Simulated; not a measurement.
A single-point run of the program (plane waves, PAW) on Mg3CdF8 on the sites of the fluorite structure (relaxed group Cmmm), with the lines that name the functional removed. Cell and atoms come from a relaxation with r2SCAN.

```yaml
crystal:
  lattice:
    - [3.56220, -5.07997, 0.00000]
    - [3.56220, 5.07997, 0.00000]
    - [0.00000, 0.00000, 3.56539]
  atoms:
    - { symbol: Mg, position: [0.00000, 0.50000, 0.00000] }
    - { symbol: F, position: [0.39155, 0.13303, 0.50000] }
    - { symbol: F, position: [0.13303, 0.39155, 0.50000] }
    - { symbol: Mg, position: [0.50000, 0.50000, 0.50000] }
    - { symbol: F, position: [0.86027, 0.13973, 0.00000] }
    - { symbol: F, position: [0.62052, 0.37948, 0.00000] }
    - { symbol: Cd, position: [0.00000, 0.00000, 0.50000] }
    - { symbol: F, position: [0.37948, 0.62052, 0.00000] }
    - { symbol: F, position: [0.13973, 0.86027, 0.00000] }
    - { symbol: Mg, position: [0.50000, 0.00000, 0.00000] }
    - { symbol: F, position: [0.86697, 0.60845, 0.50000] }
    - { symbol: F, position: [0.60845, 0.86697, 0.50000] }
```

```
scf.n_extra_bands = 7 over 53 filled bands (N_el = 106.0): the run solves 60 bands
Crystal: 12 atoms, lattice volume = 129.038 Å³
Basis set: ecut = 420 eV, 2501 PW (Γ)
Symmetry: 8 space group operations
Space group: Cmmm (ITA 65)
k-points: 21 of 64
hybrid outer 1: dexx = +4.191e-2 eV, tail = 2.61e-4 eV
hybrid outer 2: dexx = +2.408e-6 eV, tail = 1.40e-7 eV, Δε = 3.71e-3 eV, ΔF = 9.57e-3 eV/Å
hybrid outer 3: dexx = +1.481e-9 eV, tail = 9.53e-10 eV, Δε = 1.88e-4 eV, ΔF = 2.86e-4 eV/Å
hybrid SCF converged: 3 outer / 13 inner (+2 warm-up)
Free energy (F): -20511.420477 eV
Fermi energy:    2.924850 eV
--- Per-component energies (eV) ---
  E_band       = -1966.950698
  E_kinetic    = 2418.003854
  E_local      = -11758.262828
  E_nonlocal   = 898.824152
  E_hartree    = 4578.468939
  E_xc         = -700.150719
  E_vxc        = -894.154566
  E_exx        = -502.489897
  E_paw        = -6284.141820
  E_vpaw       = -783.336144
  E_ewald      = -9160.745627
  E_core_change = -0.943051
--- Forces (eV/Å), atoms counted from 1 ---
  atom   1  Mg      0.00000      0.00000      0.00000
  atom   2  F     -0.00238      0.00092      0.00000
  atom   3  F     -0.00238    -0.00092      0.00000
  atom   4  Mg      0.00000      0.00000      0.00000
  atom   5  F       0.00000    -0.00051      0.00000
  atom   6  F       0.00000      0.00605      0.00000
  atom   7  Cd      0.00000      0.00000      0.00000
  atom   8  F       0.00000    -0.00605      0.00000
  atom   9  F       0.00000      0.00051      0.00000
  atom  10  Mg      0.00000      0.00000      0.00000
  atom  11  F       0.00238      0.00092      0.00000
  atom  12  F       0.00238    -0.00092      0.00000
--- Stress (GPa, compression-positive) ---
        0.966969       0.000000       0.000000
        0.000000       0.967818       0.000000
        0.000000       0.000000       1.003307
  P = ⅓ Tr σ = 0.9794 GPa (9.794 kbar)
--- Band table (eV; the first three rows and the last of 21) ---
  k-point 0: bands = […, 2.0796, 2.1213, 2.1960, 2.6245, 2.7582, 2.8330, 10.7198, 15.3634, 15.7957, 16.4856, …]
  k-point 1: bands = […, 2.1792, 2.2780, 2.3784, 2.4509, 2.6219, 2.8227, 11.9329, 15.7657, 16.4258, 17.2321, …]
  k-point 2: bands = […, 2.2530, 2.6275, 2.6743, 2.7019, 2.7742, 2.8998, 13.8465, 14.9150, 17.3091, 17.7684, …]
  k-point 20: bands = […, 2.4906, 2.5969, 2.7601, 2.7637, 2.8031, 2.8353, 13.9863, 15.3498, 16.8324, 17.2109, …]
```

The file bands.tsv (bands near the Fermi energy, numbered from 0, rounded):
```tsv
# k_distance	band_48	band_49	band_50	band_51	band_52	band_53	band_54	band_55	band_56
# fermi_ev = 2.924850
# [0, 0, 0] at k_distance = 0.000000
# [-0.5, 0.5, 0] at k_distance = 0.618427
# [-0.3729284806, 0.6270715194, 0] at k_distance = 0.842562
# [0.3729284806, 0.3729284806, 0] at k_distance = 1.597883
# [0, 0, 0.5] at k_distance = 2.697469
# [0.3729284806, 0.3729284806, 0.5] at k_distance = 3.355259
# [-0.3729284806, 0.6270715194, 0.5] at k_distance = 4.110579
# [-0.5, 0.5, 0.5] at k_distance = 4.334715
# [0, 0.5, 0] at k_distance = 5.367411
# [0.28125, 0.28125, -0.5] at k_distance = 6.302854
# levels_relative_to = fermi_ev
0.000	-0.804	-0.729	-0.300	-0.167	-0.092	7.795	12.439	12.871	13.561
0.618	-0.610	-0.574	-0.488	-0.300	-0.186	9.218	11.041	12.237	12.673
0.843	-0.662	-0.641	-0.573	-0.467	-0.155	9.228	11.342	11.380	13.659
1.598	-0.662	-0.641	-0.573	-0.467	-0.155	9.228	11.342	11.380	13.659
2.697	-0.297	-0.251	-0.223	-0.151	-0.025	10.922	11.990	14.384	14.844
3.355	-0.468	-0.327	-0.205	-0.138	-0.028	11.093	12.419	14.055	14.103
4.111	-0.468	-0.327	-0.205	-0.138	-0.028	11.093	12.419	14.055	14.103
4.335	-0.328	-0.165	-0.161	-0.122	-0.090	11.061	12.425	13.908	14.286
5.367	-0.848	-0.678	-0.636	-0.630	-0.109	8.959	10.706	13.177	13.351
6.303	-0.587	-0.569	-0.324	-0.148	0.007	11.102	12.355	13.890	14.037
```
In order the rows are Γ, Y, C₀, Σ₀, Z, A₀, E₀, T, S, Z–A₀ (0.75).

Question: Which functional gave these numbers?
A. HSE06
B. PBE0
C. DDH-PBE0
D. LC-ωPBE

Answer: B. PBE0. The exchange loop and the term E_exx show exact exchange. With PBE0 the valence top lies at Z–A₀ (0.75 of the way from Z) and the conduction bottom at Γ, 7.79 eV higher; the smallest vertical gap, at Γ, is 7.89 eV. Among hybrids the size of the gap and of E_exx follows the share and range of exact exchange. The stress of a hybrid is loosely converged here. Within one family of functionals the choice rests on the size of the gap and stress, not on a line of the log.

Wall time 48 s on 1 × NVIDIA H100 80GB HBM3 with 2 threads of AMD EPYC 7R13 Processor (Zen 3), on a shared host, load about 1.1 per core; peak host memory 3.3 GiB.

These are computed values for a spin-unpolarised cell that may be hypothetical; none is a measurement.

The runs are scalar-relativistic, without spin-orbit coupling.

The meshes of the hybrids are coarse, so their gaps aren't converged to the digits shown.
